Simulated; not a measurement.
## A relaxed cell of MgH$_{2}$C$_{2}$Se$_{2}$ against its rivals

Atoms and cell were relaxed at zero pressure (-21.1 % in volume from the start). The relaxed cell:

```yaml
crystal:
  lattice:
    - [2.78257, 0.00000, 0.00000]
    - [-1.39129, 2.40978, 0.00000]
    - [0.00000, 0.00000, 37.11893]
  atoms:
    - { symbol: H, position: [0.66667, 0.33333, 0.32345] }
    - { symbol: Se, position: [0.66667, 0.33333, 0.36385] }
    - { symbol: Mg, position: [0.00000, 0.00000, 0.45936] }
    - { symbol: Se, position: [0.33333, 0.66667, 0.52710] }
    - { symbol: H, position: [0.33333, 0.66667, 0.59529] }
    - { symbol: C, position: [0.33333, 0.66667, 0.62585] }
    - { symbol: C, position: [0.66667, 0.33333, 0.63169] }
```

Space group P3m1 (No. 156); conventional cell a = 2.783 Å, b = 2.783 Å, c = 37.119 Å, α = 90.00°, β = 90.00°, γ = 120.00°.

All energies were calculated with an electronic-structure code (r2SCAN; 500 eV; 12×12×1 Γ-centred mesh; fermi-dirac occupations of width 0.100 eV). Spin: none; no U, no spin-orbit coupling.

Q: What is its formation energy?

A: 0.677 eV an atom at 0 K against the elements' lowest computed crystals and the free molecules of gases, with no empirical correction.

Q: Does it lie on the convex hull?

A: Among the phases that we computed and relaxed alike, the lowest mixture with other formulas is 21 % C + 36 % H$_{4}$C + 43 % MgSe$_{2}$ (shares of atoms). The cell lies 1195 meV an atom above it, so it would gain by splitting into them.

The start was: a known structure type with other elements put in, at an estimated volume. An invented cell need not be a known compound.

Caveats: differences under 20 meV an atom lie within the error of meshes and cutoff; the relaxation keeps the start's symmetry, so a distorted cell may lie lower; zero-point energy is left out, some tens of meV an atom in hydrides, and rivals outside our set may lie lower; no dispersion correction, which matters between weakly bound layers.

The run behind this (7 atoms in its input) needed 16 min (wall time) on 2 threads of Arm Neoverse V2, with a peak memory of 1.3 GiB. The command was `dft run input.yaml --threads 2 --pin off --max-ram 3584MiB --backend cpu --events-out ev --progress --plain --runs-dir out`. The host was shared, and the program was a development build.
